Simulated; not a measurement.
Computed Hubbard U of ThCo5 under several protocols (linear response)

```xyz
6
Lattice="4.9785 0.0000 0.0000 -2.4893 4.3115 0.0000 0.0000 0.0000 4.0345" Properties=species:S:1:pos:R:3 pbc="T T T"
Th    0.0000    0.0000    0.0000
Co    0.0000    2.8743    0.0000
Co    2.4893    1.4372    0.0000
Co    2.4893    0.0000    2.0172
Co    1.2446    2.1558    2.0172
Co   -1.2446    2.1558    2.0172
```

Plane waves and PAW, scalar-relativistic (no spin–orbit coupling), 6×6×6 k-mesh, space group P6/mmm; spin: collinear, parallel start. U acts on the Th 5f shell and is computed by perturbation theory on the q mesh given, once or until it repeats.

Question: Which U does each protocol give?

Answer: 
| functional | mode | start | q mesh | projectors | cutoff (eV) | U (eV) | occupation in the last response cycle | gap with U | largest moment with U (μB) |
| --- | --- | --- | --- | --- | --- | --- | --- | --- | --- |
| PBE | one shot | U = 0 | 2×2×2 | all electron orthogonalised atomic | 420 | Th 5f: 1.97 | 0.69 | zero (metallic on this mesh) | 1.48 |
| PBE | self-consistent | U = 0 | 2×2×2 | all electron orthogonalised atomic | 420 | Th 5f: 1.79 | 0.55 | zero (metallic on this mesh) | 1.48 |
| PBEsol | self-consistent | U = 0 | 2×2×2 | all electron orthogonalised atomic | 420 | Th 5f: 1.80 | 0.55 | zero (metallic on this mesh) | 1.47 |
| PBE | one shot | U = 0 | 2×2×2 | all electron atomic | 420 | Th 5f: 1.40 | 1.02 | zero (metallic on this mesh) | 1.48 |

U is the difference of the inverse responses of the shell's occupation to a shift of its level, χ0⁻¹ − χ⁻¹. For the run that gives 1.40 eV: 1/(-0.409) − 1/(-0.2598) = -2.44 + 3.85 = 1.41 eV (rounding, and the run's inverting the responses of all sites together, shift the last digit). χ0 is the response at fixed potentials; the self-consistent χ is smaller in size, because the electrons' repulsion opposes the change. With all else alike, changing the projectors from all electron orthogonalised atomic to all electron atomic moves U by -0.57 eV; changing the functional from PBE to PBEsol moves U by +0.01 eV; changing the mode from one shot to self-consistent moves U by -0.18 eV. The values for Th 5f spread over 0.6 eV, so a U holds for its own projectors and protocol alone. Of 5 runs of this kind 1 is left out: 1 repeats the settings of a row above.

Caveats: filled bands differ between k-points; only parallel moments were run, and the real order may differ; the cell was built from a structure type's sites at the measured volume; the q mesh wasn't varied.

The U of the Th 5f shell depends far more on how the shell is defined than on the choice between PBE and PBEsol. Thorium has no localised 5f electrons in its usual tetravalent state, so the occupations of 0.55 to 1.02 probably reflect 5f character mixed into occupied Co 3d and Th 6d bands, plus neighbouring density caught by the projectors. Without orthogonalisation, overlap with neighbouring orbitals adds to that count, which likely makes the shell look softer and lowers U. Occupation alone doesn't order the values, however: self-consistency lowers both occupation and U, whereas the change of projectors raises one and lowers the other.

The modest size of U fits extended 5f orbitals screened by metallic electrons, and is no sign of a correlated f shell. The largest moment hardly varies, as expected if magnetism resides mainly in the Co 3d band, so it offers little basis for choosing among these U values. Whether the Co 3d shell needs a correction of its own remains open.

Timing: 4 timed runs behind this (inputs of 6 atoms) took 91 s to 5.8 min of wall time each, on 8 threads of Arm Neoverse V1. Launch command: `dft run input.yaml --threads 8 --pin off --max-ram 12288MiB --backend cpu --events-out ev --progress --plain --runs-dir out`. The hosts were shared, so the times are rough. The program was a development build.
